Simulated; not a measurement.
Two states of VFe$_{2}$Sn

```
Sn V Fe
1.0
     4.13230    0.00000    0.00000
     1.99466    3.71664    0.00000
     0.00000    0.00000   14.56649
Sn V Fe
1 1 2
Direct
  0.10919 0.15333 0.08148
  0.87666 0.77771 0.19388
  0.51182 0.45601 0.14066
  0.72399 0.84610 0.03061
```

The numbers come from plane-wave PAW DFT: r2SCAN, with U_eff = 3.86 eV on Fe d, U_eff = 3.31 eV on V d (all-electron-ortho-atomic projectors), 500 eV, 5×5×1 (shifted by 0.5, 0, 0 steps) k points, fermi-dirac occupations (width 0.1 eV). Nothing was relaxed.

State A: V2 down, Fe3 up, Fe4 up (collinear spin). State B: V2 up, Fe3 down, Fe4 up (collinear spin).

**Question.** Which state is lower, and how do they differ?

**Answer.** State A is lower by 15.1 meV an atom at zero smearing; in free energy at this smearing B lies +17.3 meV an atom from A.

```csv
state,free energy (meV/atom),largest moment in a small sphere (μB),net moment (μB/cell),gap on mesh (eV),pressure (GPa),largest force (eV/Å)
A,0.0,2.81,2.51,metal,6.8,2.40
B,17.3,2.77,3.35,metal,6.8,3.04
```

Origin: a slab in vacuum, so it need not be a known compound. Caveats: the exchange-correlation potential is rough where the density is thin; the k mesh is coarse if the cell is a metal; atoms or cell far from equilibrium; stress is the mean over slab and vacuum.

Cost: of two timed runs behind this (inputs of 4 atoms), the shorter took 11 min of wall time and the longer 16 min, on one thread (processor not recorded). The program was a development build.
